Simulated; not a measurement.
Computed with DFT PBE, scalar-relativistic, plane waves, PAW. Settings: cutoff 420 eV, Γ-centred meshes spaced at most about 0.3 Å⁻¹, and about 0.25 Å⁻¹ or finer for metals (2π included), Gaussian smearing. No spin polarisation.

Temperature and zero-point effects are left out.

Two forms of BeSe₅ were relaxed alike.

A.

```
CELL_PARAMETERS angstrom
6.42986 0.00000 0.00000
-3.21493 5.56843 0.00000
0.00000 0.00000 3.41819
ATOMIC_POSITIONS crystal
Be 0.00000 0.00000 0.50000
Se 0.33333 0.66667 0.50000
Se 0.00000 0.73735 0.00000
Se 0.73735 0.00000 0.00000
Se 0.26265 0.26265 0.00000
Se 0.66667 0.33333 0.50000
```

B.

```
CELL_PARAMETERS angstrom
9.26365 0.00000 0.00000
-4.63183 8.02256 0.00000
0.00000 0.00000 2.67566
ATOMIC_POSITIONS crystal
Be 0.00000 0.00000 0.00000
Se 0.33333 0.66667 0.00000
Se 0.66667 0.33333 0.00000
Se 0.50000 0.00000 0.00000
Se 0.00000 0.50000 0.00000
Se 0.50000 0.50000 0.00000
```

**Question.** Which would you expect to be lower, and how large is the difference?

**Answer.** A is lower, by 0.30 eV/atom. A has space group P-62m (No. 189), 20.4 Å³/atom and no gap on its mesh; B has space group P6/mmm (No. 191), 33.1 Å³/atom and no gap. Counting Se atoms around Be (those within 1.25 times the shortest such distance or 1.15 times the sum of covalent radii, 1.27 where that leaves under three; a plus sign parts nearer from farther groups; the shortest distance is added where it exceeds 1.18 times the sum of covalent radii), A has Be 6 and B has Be 6+18 from 4.6 Å. The denser one is the lower, and pressure would at first widen the difference. Even the lower one lies +0.31 eV/atom against the reference forms of the elements (uncorrected), so neither is stable at this level. Both come from invented guesses. The lowest form computed isn't among them: it has space group R-3m (No. 166), 21.2 Å³/atom and lies 130 meV/atom below the best shown.

Cells relaxed within their symmetry can be saddle points. Some types were kept out of the candidates beforehand, so the set may lack a known form.
